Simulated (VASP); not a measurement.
# CsH in VASP: one cell, several levels of theory, part 2 of 2

VASP 6.6.1, plane waves, PAW. Earlier steps stand in the parts before.

## Step 3: r2SCAN at this geometry

File INCAR:

```
ENCUT = 520.000000
SIGMA = 0.010000
EDIFF = 1.00e-07
ALGO = Normal
METAGGA = R2SCAN
PREC = Accurate
IBRION = -1
ISIF = 2
ISMEAR = 0
NBANDS = 12
NELM = 120
NSW = 0
LASPH = .TRUE.
LCHARG = .FALSE.
LWAVE = .FALSE.
LREAL = .FALSE.
```

File KPOINTS:

```
KPOINTS created by Atomic Simulation Environment
0
Gamma
8 8 8
0 0 0
```

File KPOINTS_OPT:

```
special points
7
Reciprocal
0.0000000000 0.0000000000 0.0000000000 1
0.5000000000 0.0000000000 0.5000000000 1
0.6250000000 0.2500000000 0.6250000000 1
0.3750000000 0.3750000000 0.7500000000 1
0.5000000000 0.5000000000 0.5000000000 1
0.5000000000 0.2500000000 0.7500000000 1
0.0000000000 0.0000000000 0.5000000000 1
```

File POSCAR:

```
Cs H
 1.0000000000000000
     0.0769682246000000    3.2024494487999999    3.2024494487999999
     3.2024494487999999    0.0769682246000000    3.2024494487999999
     3.2024494487999999    3.2024494487999999    0.0769682246000000
 Cs  H
   1   1
Cartesian
  0.0000000000000000  0.0000000000000000  0.0000000000000000
  3.2409335611000016  3.2409335611000012  3.2409335611000012
```

Launch:

```
$ mpirun -np 1 vasp_std
```

Standard output, without the iteration lines:

```text
POSCAR found type information on POSCAR CsH
 POSCAR found :  2 types and       2 ions
 -----------------------------------------------------------------------------
|                                                                             |
|                                                                             |
|     You enforced a specific xc type in the INCAR file but a different       |
|     I HOPE YOU KNOW WHAT YOU ARE DOING!                                     |
|                                                                             |
 -----------------------------------------------------------------------------

 LDA part: xc-table for (None), standard interpolation
 POSCAR, INCAR and KPOINTS ok, starting setup
 FFT: planning ... GRIDC
 FFT: planning ... GRID_SOFT
 FFT: planning ... GRID
 WAVECAR not read
 entering main loop
 Start KPOINTS_OPT (optional k-point list driver)
k-point batch [1-7\7]
```

OSZICAR:

```text
N       E                     dE             d eps       ncg     rms          rms(c)
DAV:   1     0.188516758300E+02    0.18852E+02   -0.42133E+03  1560   0.704E+02
DAV:   2    -0.280251268810E+02   -0.46877E+02   -0.44861E+02  1996   0.116E+02
DAV:   3    -0.318236083290E+02   -0.37985E+01   -0.37917E+01  1916   0.355E+01
DAV:   4    -0.318548781912E+02   -0.31270E-01   -0.31267E-01  1820   0.366E+00
DAV:   5    -0.318550019696E+02   -0.12378E-03   -0.12378E-03  1984   0.239E-01    0.357E+00
DAV:   6    -0.291532835717E+02    0.27017E+01   -0.50215E-01  1840   0.435E+00    0.194E+00
DAV:   7    -0.289727322007E+02    0.18055E+00   -0.11793E+00  1868   0.430E+00    0.103E+00
DAV:   8    -0.289851594921E+02   -0.12427E-01   -0.12127E-01  1772   0.190E+00    0.338E-01
DAV:   9    -0.289889721745E+02   -0.38127E-02   -0.16927E-02  1728   0.104E+00    0.305E-01
DAV:  10    -0.289853729304E+02    0.35992E-02   -0.33714E-03  1824   0.299E-01    0.333E-02
DAV:  11    -0.289853229525E+02    0.49978E-04   -0.38590E-04  1796   0.125E-01    0.130E-02
DAV:  12    -0.289853251681E+02   -0.22156E-05   -0.12133E-05  1908   0.233E-02    0.324E-03
DAV:  13    -0.289853268551E+02   -0.16870E-05   -0.16751E-06  1824   0.859E-03    0.116E-03
DAV:  14    -0.289853265316E+02    0.32349E-06   -0.10829E-07  1888   0.218E-03    0.614E-04
DAV:  15    -0.289853266494E+02   -0.11778E-06   -0.25930E-08   876   0.961E-04    0.134E-04
DAV:  16    -0.289853266566E+02   -0.72371E-08   -0.29248E-09   828   0.301E-04
   1 F= -.28985327E+02 E0= -.28985327E+02  d E =-.205485E-13
       N       E                     dE             ncg
DAV:   1     0.803695193470E+03   -0.20073E+04      168
DAV:   2     0.435168376639E+03   -0.36853E+03      216
DAV:   3     0.405595773373E+03   -0.29573E+02      204
DAV:   4     0.405359731879E+03   -0.23604E+00      208
DAV:   5     0.405358849043E+03   -0.88284E-03      212
DAV:   6     0.405358845299E+03   -0.37439E-05      208
DAV:   7     0.405358845282E+03   -0.17951E-07      196
```

OUTCAR, selected sections:

```text
k-points           NKPTS =     65   k-points in BZ     NKDIM =     65   number of bands    NBANDS=     12

   NELECT =      10.0000    total number of electrons

   dimension x,y,z NGX =    36 NGY =   36 NGZ =   36
   dimension x,y,z NGXF=    72 NGYF=   72 NGZF=   72

  energy-cutoff  :      520.00
  volume of cell :       63.32
      direct lattice vectors                 reciprocal lattice vectors
     0.076968225  3.202449449  3.202449449    -0.161874975  0.158075755  0.158075755
     3.202449449  0.076968225  3.202449449     0.158075755 -0.161874975  0.158075755
     3.202449449  3.202449449  0.076968225     0.158075755  0.158075755 -0.161874975

 k-points in reciprocal lattice and weights: KPOINTS created by Atomic Simulation Env
   0.00000000  0.00000000  0.00000000       0.002
   0.12500000  0.00000000  0.00000000       0.012
   0.25000000  0.00000000  0.00000000       0.012
   0.37500000  0.00000000 -0.00000000       0.012
   0.50000000  0.00000000  0.00000000       0.006
   0.12500000  0.12500000 -0.00000000       0.012
   0.25000000  0.12500000 -0.00000000       0.023
   0.37500000  0.12500000 -0.00000000       0.023
[... 57 more k-points ...]

 E-fermi :   0.0503

 k-point     1 :       0.0000    0.0000    0.0000
  band No.  band energies     occupation
      1     -22.0886      2.00000
      2      -8.1634      2.00000
      3      -8.1397      2.00000
      4      -8.1397      2.00000
      5      -1.6986      2.00000
      6       5.4414      0.00000
      7       5.7907      0.00000
      8       5.7907      0.00000
      9       6.4528      0.00000
     10       7.6485      0.00000
     11       7.6485      0.00000
     12       9.2587      0.00000

 k-point     2 :       0.1250    0.0000    0.0000
  band No.  band energies     occupation
      1     -22.0751      2.00000
      2      -8.2958      2.00000
      3      -8.1742      2.00000
      4      -8.1575      2.00000
      5      -1.4566      2.00000
      6       5.2084      0.00000
      7       5.5909      0.00000
      8       5.9416      0.00000
      9       6.2491      0.00000
     10       7.2333      0.00000
     11       7.2871      0.00000
     12      10.0128      0.00000

 k-point     3 :       0.2500    0.0000    0.0000
  band No.  band energies     occupation
      1     -22.0420      2.00000
      2      -8.6350      2.00000
      3      -8.2058      2.00000
      4      -8.1997      2.00000
      5      -0.8827      2.00000
      6       4.0367      0.00000
      7       5.5654      0.00000
      8       5.8972      0.00000
      9       6.4208      0.00000
     10       7.2141      0.00000
     11       7.3654      0.00000
     12      11.6452      0.00000

 k-point     4 :       0.3750    0.0000   -0.0000
  band No.  band energies     occupation
      1     -22.0086      2.00000
      2      -8.9400      2.00000
      3      -8.2410      2.00000
      4      -8.2366      2.00000
      5      -0.2808      2.00000
      6       3.0500      0.00000
      7       5.2098      0.00000
      8       5.5257      0.00000
      9       7.1736      0.00000
     10       8.0986      0.00000
     11       8.3587      0.00000
     12      11.7967      0.00000

 k-point     5 :       0.5000    0.0000    0.0000
  band No.  band energies     occupation
      1     -21.9946      2.00000
      2      -9.0584      2.00000
      3      -8.2579      2.00000
      4      -8.2491      2.00000
      5       0.0042      2.00000
      6       2.6362      0.00000
      7       5.0528      0.00000
      8       5.3696      0.00000
      9       7.8836      0.00000
     10       8.7803      0.00000
     11       9.1203      0.00000
     12      10.6273      0.00000

 k-point     6 :       0.1250    0.1250   -0.0000
  band No.  band energies     occupation
      1     -22.0714      2.00000
      2      -8.2959      2.00000
      3      -8.2009      2.00000
      4      -8.1820      2.00000
      5      -1.4035      2.00000
      6       5.0962      0.00000
      7       5.6457      0.00000
      8       5.8663      0.00000
      9       6.0106      0.00000
     10       7.2636      0.00000
     11       7.8086      0.00000
     12      10.2473      0.00000

 k-point     7 :       0.2500    0.1250   -0.0000
  band No.  band energies     occupation
      1     -22.0455      2.00000
      2      -8.5357      2.00000
      3      -8.2462      2.00000
      4      -8.2214      2.00000
      5      -1.0150      2.00000
      6       4.4779      0.00000
      7       5.0028      0.00000
      8       5.9690      0.00000
      9       6.6331      0.00000
     10       7.2232      0.00000
     11       7.8812      0.00000
     12      11.2370      0.00000

 k-point     8 :       0.3750    0.1250   -0.0000
  band No.  band energies     occupation
      1     -22.0122      2.00000
      2      -8.8258      2.00000
      3      -8.2829      2.00000
      4      -8.2767      2.00000
      5      -0.5286      2.00000
      6       3.5393      0.00000
      7       5.0581      0.00000
      8       5.7166      0.00000
      9       6.9805      0.00000
     10       8.0123      0.00000
     11       8.5220      0.00000
     12      11.8912      0.00000

 k-point     9 :       0.5000    0.1250   -0.0000
  band No.  band energies     occupation
      1     -21.9911      2.00000
      2      -8.9954      2.00000
      3      -8.3353      2.00000
      4      -8.2803      2.00000
      5      -0.1984      2.00000
      6       2.9874      0.00000
      7       5.1483      0.00000
      8       5.4499      0.00000
      9       7.6238      0.00000
     10       8.8810      0.00000
     11       9.3189      0.00000
     12      10.2633      0.00000

 k-point    10 :      -0.3750    0.1250   -0.0000
  band No.  band energies     occupation
      1     -21.9949      2.00000
      2      -8.9670      2.00000
      3      -8.3504      2.00000
      4      -8.2512      2.00000
      5      -0.2320      2.00000
      6       3.0694      0.00000
      7       5.1078      0.00000
      8       5.4144      0.00000
      9       7.7903      0.00000
     10       7.9694      0.00000
     11       9.5687      0.00000
     12      10.6219      0.00000

[... the tables of k-points 11 to 65 left out ...]

  Total        0.1072045      0.1072045      0.1072045     -0.0479038     -0.0479038     -0.0479038
  in kB        2.7126245      2.7126245      2.7126245     -1.2121220     -1.2121220     -1.2121220
  external PRESSURE =       2.7126245 kB  Pullay stress =       0.0000000 kB

 POSITION                                       TOTAL-FORCE (eV/Angst)
 -----------------------------------------------------------------------------------
      0.00000      0.00000      0.00000        -0.000000     -0.000000     -0.000000
      3.24093      3.24093      3.24093         0.000000      0.000000      0.000000
 -----------------------------------------------------------------------------------
    total drift:                               -0.000000      0.000000      0.000000

  FREE ENERGIE OF THE ION-ELECTRON SYSTEM (eV)
  ---------------------------------------------------
  free  energy   TOTEN  =       -28.9853266566 eV

  energy  without entropy=      -28.9853266566  energy(sigma->0) =      -28.98532666
```

Hardware: 1 MPI rank of Intel Xeon Platinum 8488C, shared host.

The levels at the points of KPOINTS_OPT are read from vasprun.xml.

Near the gap, in eV above the top of the last filled band v; c is the band after it:

| point | v−1 | v | c | c+1 |
| --- | --- | --- | --- | --- |
| Γ | -8.14 | -1.70 | 5.44 | 5.79 |
| X | -8.42 | -1.22 | 3.45 | 6.17 |
| U | -8.36 | -0.82 | 3.75 | 5.32 |
| K | -8.36 | -0.82 | 3.75 | 5.32 |
| L | -8.22 | -0.02 | 2.63 | 5.34 |
| W | -8.49 | -0.78 | 4.51 | 4.63 |

The r2SCAN gap is 2.63 eV and indirect ((0.00, 0.00, 0.50) to L), with 2.63 eV as the least direct one. The pressure is 0.27 GPa; the forces vanish within 0.01 eV/Å.

## Step 4: Summary

The summary covers parts 1 to 2.

| level | gap (eV) | pressure (GPa) | unnamed code: gap (eV) | unnamed code: pressure (GPa) |
| --- | --- | --- | --- | --- |
| PBE | 2.26 | 0.52 | 2.28 | 0.50 |
| r2SCAN | 2.63 | 0.27 | 2.65 | 0.24 |

The gap runs from 2.26 eV (PBE) to 2.63 eV (r2SCAN). Spin-orbit coupling is left out, though the cell holds Cs (Z = 55). The two programs agree on the gap within 0.03 eV, far less than the spread between functionals. Each program uses its own PAW datasets and cutoff.

Wall times with 2 atoms in the input: PBE single point, 54 s; r2SCAN single point, 2.9 min. They ran on one MPI rank of Intel Xeon Platinum 8488C. The times give a sense of scale, and aren't a controlled comparison. The machines were shared, so the times are rough.
